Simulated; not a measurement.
**CoP (rocksalt): other levels of theory at one geometry**

An exercise on one series of results from a longer session: the logs are not shown, and one member is left open.

Computed with an electronic-structure code (DFT at several levels, plane waves, PAW, unless a step's input says otherwise).

2 further runs of the same task are left out: 1 that didn't finish, 1 set aside as unsound or not needed. Runs told in other sessions of the task aren't counted.

## The system as given

Symmetry: Fm-3m, No. 225, cubic system. Conventional cell: a = 4.620 Å, b = 4.620 Å, c = 4.620 Å, α = 90.00°, β = 90.00°, γ = 90.00°. Around Co (site symmetry m-3m) lie 6 P at 2.31 Å. P (site symmetry m-3m) is surrounded by 6 Co at 2.31 Å.

Structure file:

```cif
data_structure
_symmetry_space_group_name_H-M 'P 1'
_symmetry_Int_Tables_number 1
_cell_length_a 3.2668
_cell_length_b 3.2668
_cell_length_c 3.2668
_cell_angle_alpha 60.000
_cell_angle_beta 60.000
_cell_angle_gamma 60.000
_cell_volume 24.65
loop_
_atom_site_label
_atom_site_type_symbol
_atom_site_fract_x
_atom_site_fract_y
_atom_site_fract_z
_atom_site_occupancy
Co1 Co 0.50000 0.50000 0.50000 1
P1 P 0.00000 0.00000 0.00000 1
```

An earlier run at PBE left this cell at 12.327 Å³/atom and 0.00 GPa (12×12×12 mesh), metallic, no moment left.

Levels to run: PBE+SOC, moments along [001]; r²SCAN; PBEsol; LDA. Hardware: 2 threads of Arm Neoverse V1, shared host.

Set-up of the first run:

File input.yaml:

```yaml
crystal:
  lattice:
    - [0.0, 2.3100071447, 2.3100071447]
    - [2.3100071447, 0.0, 2.3100071447]
    - [2.3100071447, 2.3100071447, 0.0]
  atoms:
    - { symbol: Co, position: [0.5, 0.5, 0.5], spin: 1.5, spin_axis: [0.0, 0.0, 1.0] }
    - { symbol: P, position: [0.0, 0.0, 0.0] }
basis:
  ecutwfc: 420
  ecutrho_ratio: 4
kpoints:
  mp_grid: { grid: [12, 12, 12] }
hamiltonian:
  xc: pbe
scf:
  occupations: { method: gaussian, width: 0.05 }
output:
  forces: true
  stress: true
  eigenvalues: true
  populations: true
  dos: { projected: true, de: 0.02 }
  write_density: true
  write_potential: true
  elf: true
  volumetric_format: npy
magnetization:
  noncollinear: true
  spin_orbit: true
```

Started as:

```console
> dft run input.yaml --threads 2 --pin off --max-ram 2662MiB --backend cpu --events-out ev --progress --plain --runs-dir out
```

Steps of the session up to this table: PBE+SOC, moments along [001]; r²SCAN; PBEsol; LDA.

One of the session's tables, all rows but one given; the rest of the session is left out.

| level | pressure (GPa) |
| --- | --- |
| PBE | 0.0 |
| LDA | -11.3 |
| PBEsol | -6.9 |
| PBE+SOC, moments along [001] | 0.1 |
| r²SCAN | ? |

Estimate the missing values for r²SCAN.

As computed: pressure (GPa): -2.0. In the column «pressure (GPa)» it lies between PBEsol (-6.9) and PBE (0.0).

Total energies of different levels have different zeros and can't be compared.

Limits of these values: Warnings in the runs' records: seeded moment not kept, stress scf threshold loose, stability check not made.

Cost: 5 timed runs behind this (inputs of 2 atoms) took 2.7 to 55 s of wall time each (median 13 s), on 2 threads of Arm Neoverse V1. Among them: LDA single point, 2.7 s; PBEsol single point, 3.1 s; r2SCAN single point, 13 s; PBE single point with spin-orbit coupling, 55 s. The times give a sense of scale, and aren't a controlled comparison. The machines were shared, so the times are rough. The program was a development build.
